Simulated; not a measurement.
Runs of the program on YCu. It takes space group Fm-3m (No. 225, cubic). The conventional cell has a = 5.756 Å, b = 5.756 Å, c = 5.756 Å, α = 90.00°, β = 90.00°, γ = 90.00°. Y (site symmetry m-3m) has 6 Cu at 2.88 Å as nearest neighbours. Around Cu (site symmetry m-3m) lie 6 Y at 2.88 Å. The cell was built by a generator and needn't be a form met in nature.

```tsv
level	k mesh	cutoff (eV)	gap on the mesh (eV)	pressure (GPa)
RPBE	8 × 8 × 8	420	none	(c)
r2SCAN	8 × 8 × 8	500	none	-0.8
revPBE	8 × 8 × 8	420	none	(a)
PBEsol	8 × 8 × 8	420	none	-2.9
PBE	6 × 6 × 6	420	none	-0.1
BLYP	8 × 8 × 8	420	none	(b)
LDA	8 × 8 × 8	420	none	-5.2
PBE	8 × 8 × 8	420	none	0.0
```

Alike in all rows: task band structure; potentials or basis built-in PAW; no spin polarisation; cell as given; smearing fermi-dirac 0.05 eV.

Problem. Estimate the missing entries.

Solution. (a) 1.5; (b) 2.4; (c) 2.1.

Caveats: the PAW data sets come from PBE, with cores solved anew for the run's functional, which leaves a small shift of forces and pressure (some runs); the potentials were made for another functional, which shifts forces and pressure (some runs).

A k mesh can miss the band edges, and the runs leave out spin-orbit coupling on Y.

A gap of «none» marks a metal or a gap under the smearing width.

Not every run made on this cell is shown here.

Wall times with 2 atoms in the input: PBEsol band structure, 1.8 s; RPBE band structure, 1.9 s; BLYP band structure, 1.9 s; PBE band structure (2 runs), 1.8 to 2.1 s each; LDA band structure, 2.5 s; revPBE band structure, 2.5 s; r2SCAN band structure, 4.3 s. They ran on 2 threads of Arm Neoverse V2. Each time covers all that its run computed. The hosts were shared with other jobs. The program was a development build.
